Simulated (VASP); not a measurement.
Si4N3O2 (a cell with a defect), 9 atoms in the cell. The cell holds a defect, 9 atoms: a = 5.259 Å, b = 5.208 Å, c = 4.818 Å, α = 91.12°, β = 93.23°, γ = 64.49°. The cell was built by a generator and needn't be a form met in nature.

- Program: VASP 6.6.1
- Task: single point
- Functional: PBE
- Potentials or basis: VASP PAW PBE potentials, release 64 (Si, N, O)
- Cutoff: 520 eV
- k mesh: 3 × 3 × 3
- Occupations: fermi-dirac, width 0.05 eV
- Spin: no spin polarisation
- Dipole correction: no
- Further INCAR settings: ALGO = Normal; EDIFF = 1e-06; NBANDS = 32

Potentials or basis: VASP PAW PBE potentials, release 64 (Si, N, O).

Launch:

```bash
$ cat potpaw_PBE.64/Si/POTCAR potpaw_PBE.64/N/POTCAR potpaw_PBE.64/O/POTCAR > POTCAR
$ mpirun -np 1 vasp_std > vasp.out
```

Hardware: 1 thread of Intel(R) Xeon(R) 6975P-C (Granite Rapids) (shared host).

Q: How long does it take, and how much memory?

A: Run time: 46 s on 1 thread of Intel(R) Xeon(R) 6975P-C (Granite Rapids) (shared host), peak memory 0.22 GiB. Counts: scf iterations 16, k points 14.
